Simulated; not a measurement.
HfGa2Te3: competing structures

Theory: DFT PBE, scalar-relativistic, plane waves, PAW. Settings: cutoff 420 eV, Γ-centred meshes spaced at most about 0.3 Å⁻¹, and about 0.25 Å⁻¹ or finer for metals (2π included), Gaussian smearing. No spin polarisation.

The zero of energy is the elements' standard structures at the same level; no fitted shifts are applied.

Temperature and zero-point effects are left out. Only the structures computed here compete, so a lower one can exist. Spin–orbit coupling, which can matter for Hf and Te, is left out. The reference form of Te is held partly by dispersion forces, which this level lacks.

Invented guesses were relaxed alike, and ends that match in structure were merged. ΔE counts from the first row. Coordination counts Te atoms around Ga and Hf (those within 1.25 times the shortest such distance or 1.15 times the sum of covalent radii, 1.27 where that leaves under three; a plus sign parts nearer from farther groups; the shortest distance is added where it exceeds 1.18 times the sum of covalent radii). The ends were matched against large subsets of the Crystallography Open Database and the Materials Project, so a missing match doesn't prove that a structure is unreported.

| # | reached from | type and space group | atoms | Å³/atom | coordination | ΔE (meV/atom) | gap on mesh (eV) | in databases |
| --- | --- | --- | --- | --- | --- | --- | --- | --- |
| 1 | Tb2Al3Fe type (R-3m) | R-3m (No. 166) | 6 | 31.5 | Hf 6, Ga 3 | 0 | 0.00 | no match |
| 2 | Hf2Sb3Pd type (P-4m2) | P-4m2 (No. 115) | 6 | 24.8 | Hf 4+4, Ga 5+2 | 205 | 0.00 | no match |
| 3 | ErCo3Ge2 type (P6mm), changed on relaxing | P6/mmm (No. 191) | 6 | 28.6 | Hf 6, Ga 6 | 690 | 0.00 | no match |
| 4 | random cell | I4/mmm (No. 139) | 6 | 35.5 | Hf 4, Ga 2 from 3.1 Å | 747 | 0.00 | no match |
| 5 | CeB2Rh3 type (P6/mmm) | P6/mmm (No. 191) | 6 | 29.2 | Hf 12 from 4.1 Å, Ga 6 | 852 | 0.00 | no match |

The lowest: Space group R-3m (No. 166), trigonal, a = 7.938 Å, c = 10.386 Å. Hf is surrounded by 6 Te at 2.87 Å; Ga has 3 Te at 3.01 Å and 1 Ga at 3.03 Å; Te is surrounded by 2 Hf at 2.87 Å and 2 Ga at 3.01 Å. Its energy over the elements is −0.27 eV/atom. It lies below the elements, which doesn't yet make it stable against other compounds or structures. An observed structure of this formula, if there is one, may be missing.

```yaml
crystal:
  lattice:
    - [3.96897, 2.29149, 3.46190]
    - [-3.96897, 2.29149, 3.46190]
    - [0.00000, -4.58297, 3.46190]
  atoms:
    - { symbol: Hf, position: [0.00000, 0.00000, 0.00000] }
    - { symbol: Ga, position: [0.64582, 0.64582, 0.64582] }
    - { symbol: Ga, position: [0.35418, 0.35418, 0.35418] }
    - { symbol: Te, position: [0.00000, 0.50000, 0.00000] }
    - { symbol: Te, position: [0.50000, 0.00000, 0.00000] }
    - { symbol: Te, position: [0.00000, 0.00000, 0.50000] }
```

The second: Space group P-4m2 (No. 115), tetragonal, a = 4.234 Å, c = 8.313 Å. Hf has 4 Te at 2.99 Å, 4 Ga at 3.34 Å and 4 Te at 3.50 Å; around Ga lie 5 Te at 2.93–3.00 Å, 2 Hf at 3.34 Å and 2 Te at 3.34 Å; around Te on a site of symmetry 2mm lie 5 Ga at 2.93–3.00 Å, 2 Hf at 3.50 Å and 2 Te at 3.50 Å; Te on a site of symmetry -4m2 is surrounded by 4 Hf at 2.99 Å, 4 Ga at 3.34 Å and 4 Te at 3.50 Å. Counting Te atoms around Ga and Hf, the first has Hf 6, Ga 3 and the second has Hf 4+4, Ga 5+2. Cells relaxed within their symmetry can be saddle points. Some candidate types were left out of the draw beforehand, so a known form may be missing.
